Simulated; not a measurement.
All numbers below come from DFT PBE, scalar-relativistic, plane waves, PAW. All cells share a 420 eV cutoff and Γ-centred k meshes spaced at most about 0.3 Å⁻¹ (about 0.25 or finer for metals, 2π included). No spin polarisation.

Temperature and zero-point effects are left out.

Two relaxed structures of AlIn2As2P:

A.

Space group P4mm (No. 99). a = 4.555 Å, b = 4.555 Å, c = 9.136 Å, α = 90.00°, β = 90.00°, γ = 90.00°
```json
{"atom": "Al", "site": "1a", "symmetry": "4mm", "x": "0.0000", "y": "0.0000", "z": "0.7832"}
{"atom": "In", "site": "1b", "symmetry": "4mm", "x": "0.5000", "y": "0.5000", "z": "0.1959"}
{"atom": "In", "site": "1a", "symmetry": "4mm", "x": "0.0000", "y": "0.0000", "z": "0.1096"}
{"atom": "P", "site": "1a", "symmetry": "4mm", "x": "0.0000", "y": "0.0000", "z": "0.5202"}
{"atom": "As", "site": "2c", "symmetry": "2mm.", "x": "0.5000", "y": "0.0000", "z": "0.4134"}
```

B.

Space group P4/mmm (No. 123). a = 5.293 Å, b = 5.293 Å, c = 5.301 Å, α = 90.00°, β = 90.00°, γ = 90.00°
```tsv
atom	site	symmetry	x	y	z
Al	1a	4/mmm	0.0000	0.0000	0.0000
In	2e	mmm.	0.0000	0.5000	0.5000
P	1b	4/mmm	0.0000	0.0000	0.5000
As	2h	4mm	0.5000	0.5000	0.7736
```

**Question.** Which would you expect to be lower, and how large is the difference?

**Answer.** B is lower, by 212 meV/atom. A has space group P4mm (No. 99), 31.6 Å³/atom and no gap on its mesh; B has space group P4/mmm (No. 123), 24.8 Å³/atom and no gap. Counting As or P atoms around Al and In (for each partner element, those within 1.25 times its shortest distance or 1.15 times the sum of covalent radii, where it is the nearest in units of that sum or under 1.3; the shortest distance is added where it is long for a bond; a slash parts the counts of unlike sites), A has Al 1, In 4/4 from 3.6 Å and B has Al 2, In 6. B holds As–As pairs (shortest 2.40 Å); in A the shortest As–As distance is 3.22 Å. The denser one is the lower, and pressure would at first widen the difference. Even the lower one lies +0.25 eV/atom against the reference forms of the elements (uncorrected), so neither is stable at this level. Both come from invented guesses. The lowest form computed isn't among them: it has space group P6/mmm (No. 191), 21.0 Å³/atom and lies 141 meV/atom below the best shown.

Cells relaxed within their symmetry can be saddle points. Some types were kept out of the candidates beforehand, so the set may lack a known form.
